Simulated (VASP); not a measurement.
# PaH3: single point with PBE+U

Crystal: PaH3.

```xyz
4
Lattice="0.0000 2.7230 2.7230 2.7230 0.0000 2.7230 2.7230 2.7230 0.0000" Properties=species:S:1:pos:R:3 pbc="T T T"
Pa    0.0000    0.0000    0.0000
H     2.7230    2.7230    2.7230
H     1.3615    1.3615    1.3615
H     4.0845    4.0845    4.0845
```

The cell comes from a database or a generator and needn't be the stable form of this composition.

```json
{"Program": "VASP 6.6.1", "Task": "single point", "Functional": "PBE", "Potentials or basis": "VASP PAW PBE potentials, release 64 (Pa, H)", "Cutoff": "520 eV", "k mesh": "10 × 10 × 10", "Occupations": "gaussian, width 0.05 eV", "Spin": "collinear spin, typed start", "Starting moments": "[1.43, 0.0, 0.0, 0.0] μB", "Hubbard terms": "Pa f U = 3.0 eV"}
```

| Item | Value |
| --- | --- |
| Pressure | -5.6 GPa |
| Band gap on the k mesh | none (metal or under the smearing width) |
| Net moment | 2.00 μB per cell |
| Site moments | Pa +1.60; H -0.02, -0.01 μB |
| Valence electrons inside the program's atomic spheres | Pa 10.45; H 0.48, 0.56 |

Levels at points of the mesh, in eV from the Fermi level:
Spin up:
```tsv
k point	band 7	band 8	band 9	band 10	band 11	band 12
(0.00, 0.00, 0.00)	-0.45	-0.45	-0.45	0.33	0.94	0.94
(0.50, 0.00, 0.00)	-2.81	-0.59	-0.59	0.02	0.02	0.97
(0.50, 0.50, 0.00)	-3.46	0.03	0.03	0.12	1.90	1.90
```
Spin down:
| k point | band 4 | band 5 | band 6 | band 7 | band 8 | band 9 | band 10 | band 11 |
| --- | --- | --- | --- | --- | --- | --- | --- | --- |
| (0.00, 0.00, 0.00) | -18.12 | -9.16 | -3.62 | 0.19 | 0.43 | 0.43 | 0.43 | 1.69 |
| (0.50, 0.00, 0.00) | -18.27 | -6.79 | -4.17 | -2.66 | 0.20 | 0.20 | 2.12 | 2.12 |
| (0.50, 0.50, 0.00) | -18.53 | -6.15 | -6.00 | -3.21 | 2.08 | 2.08 | 2.42 | 2.51 |

Eigenvalues of the final occupation matrices:
```csv
site,spin,trace,eigenvalues
site 1 f,1,1.31,0.04 0.04 0.04 0.04 0.39 0.39 0.39
site 1 f,2,0.12,0.00 0.00 0.00 0.03 0.03 0.03 0.04
```

Run time: 100 s on 1 thread of Intel(R) Xeon(R) Platinum 8259CL CPU @ 2.50GHz (Skylake/Cascade Lake), on a shared host, peak memory 0.24 GiB.

Caveat: spin-orbit coupling is left out, which moves the levels of the heavy elements; the U is typed as a test and isn't derived for this compound. The state reached can hang on the start; a lower one may exist.
